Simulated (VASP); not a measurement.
A run of VASP 6.6.1 is set up as follows.

INCAR

```
SYSTEM = CaS
PREC     = Accurate       ! precision mode
ENCUT    = 520            ! plane-wave cutoff, eV
EDIFF    = 1E-6           ! SCF threshold, eV
ISMEAR   = 1              ! smearing method
SIGMA    = 0.001          ! smearing width, eV
LREAL    = .False.        ! projectors in reciprocal space
LASPH    = .True.         ! aspherical terms in the spheres
NELM     = 100            ! most SCF steps
ALGO     = Normal         ! electronic algorithm
ISIF     = 2              ! what is computed and relaxed
LWAVE    = .False.        ! write WAVECAR
LCHARG   = .True.         ! write CHGCAR
LDIPOL   = .True.       
IDIPOL   = 3            
DIPOL    = 0.5 0.5 0.333
GGA      = PE             ! functional
LELF     = .True.         ! ELF
LVHAR    = .True.       
LVACPOTAV= .True.       
NBANDS   = 15             ! bands
```

KPOINTS

```
regular mesh
0
Gamma
  6 6 1
  0 0 0
```

POSCAR

```
CaS
1.0
    4.5649654893      0.0000000000      0.0000000000
   -2.2824827446      3.9533760811      0.0000000000
    0.0000000000      0.0000000000     24.6000000000
Ca S
1 1
Direct
    0.3333333333      0.6666666667      0.3333333333
    0.6666666667      0.3333333333      0.3333333333
```

Potentials or basis: VASP PAW PBE potentials, release 64 (Ca_sv, S).

The run is started by

```bash
$ cat potpaw_PBE.64/Ca_sv/POTCAR potpaw_PBE.64/S/POTCAR > POTCAR
$ mpirun -np 1 vasp_std > vasp.out
```

(1) What does it give for the band gap on the k mesh?

(2) What does it give for the ionisation potential of the upper face?

## Answers

(1) 3.27 eV, indirect (least direct gap 3.38 eV).

(2) 5.24 eV.

Time and hardware: the PBE single point behind this (2 atoms in its input) took 64 s of wall time on one MPI rank of Intel Xeon 6975P-C (Granite Rapids). The host was shared with other jobs.
